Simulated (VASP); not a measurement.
# H₂O₂: screened Coulomb integrals of an active space by constrained RPA, by functional

H₂O₂, molecule in box, 4 atoms in the cell.

| Functional | Screened Coulomb integral, mean over all pairs of target states (eV) | Bare Coulomb integral, mean over all pairs (eV) | Screened exchange between different states, mean (eV) | Bare exchange between different states, mean (eV) | Time (s) |
|---|---|---|---|---|---|
| PBE | 9.51 | 12.32 | 0.48 | 0.52 | 100 |
| LDA | 9.88 | 12.97 | 0.52 | 0.57 | 93 |
| r2SCAN | 9.94 | 12.73 | 0.51 | 0.55 | 408 |

## Input of the first row

INCAR.step1:
```
SYSTEM = HO
ALGO = Normal
EDIFF = 1E-7
ENCUT = 420
GGA = PE
ISMEAR = -1
LASPH = .TRUE.
LCHARG = .FALSE.
LWAVE = .TRUE.
NELM = 150
PREC = Accurate
SIGMA = 0.02
```

INCAR.step2, as INCAR.step1 but for:
```
- NELM = 150
+ LOPTICS = .TRUE.
+ NBANDS = 337
+ NELM = 40
+ NELMIN = 12
```

INCAR.step3:
```
SYSTEM = HO
ALGO = CRPA
ENCUT = 420
ENCUTGW = 80
GGA = PE
ISMEAR = -1
LASPH = .TRUE.
LCHARG = .FALSE.
LOCALIZED_BASIS = BLOCH
LWAVE = .FALSE.
NBANDS = 344
NCRPA_BANDS = 7 8
NTARGET_STATES = 7 8
PREC = Accurate
PRECFOCK = Fast
SIGMA = 0.02
```

KPOINTS:
```
k-points
0
Gamma
  1 1 1
```

POSCAR:
```
HO
1.0
    9.7400000000      0.0000000000      0.0000000000
    0.0000000000     11.0900000000      0.0000000000
    0.0000000000      0.0000000000     10.1700000000
O H
2 2
Direct
    0.4620687900      0.4542380500      0.5146853500
    0.5170071900      0.5723174000      0.5320206400
    0.5311858300      0.4059152400      0.5576352000
    0.5379312100      0.5940847600      0.4423648000
```

Commands (each step's output is kept before the next begins):
```
cat potpaw_PBE.64/O_GW/POTCAR potpaw_PBE.64/H_GW/POTCAR > POTCAR
cp INCAR.step1 INCAR
mpirun -np 8 vasp_std > vasp.out
cp INCAR.step2 INCAR
mpirun -np 8 vasp_std > vasp.out
cp INCAR.step3 INCAR
mpirun -np 8 vasp_std > vasp.out
```

Changes of the last row against the first:
```
(all steps)
- GGA = PE
+ METAGGA = R2SCAN
+ LMIXTAU = True
```

VASP 6.6.1 took 100 s on 8 cores (Intel Xeon Platinum 8488C (Sapphire Rapids)), a shared host.
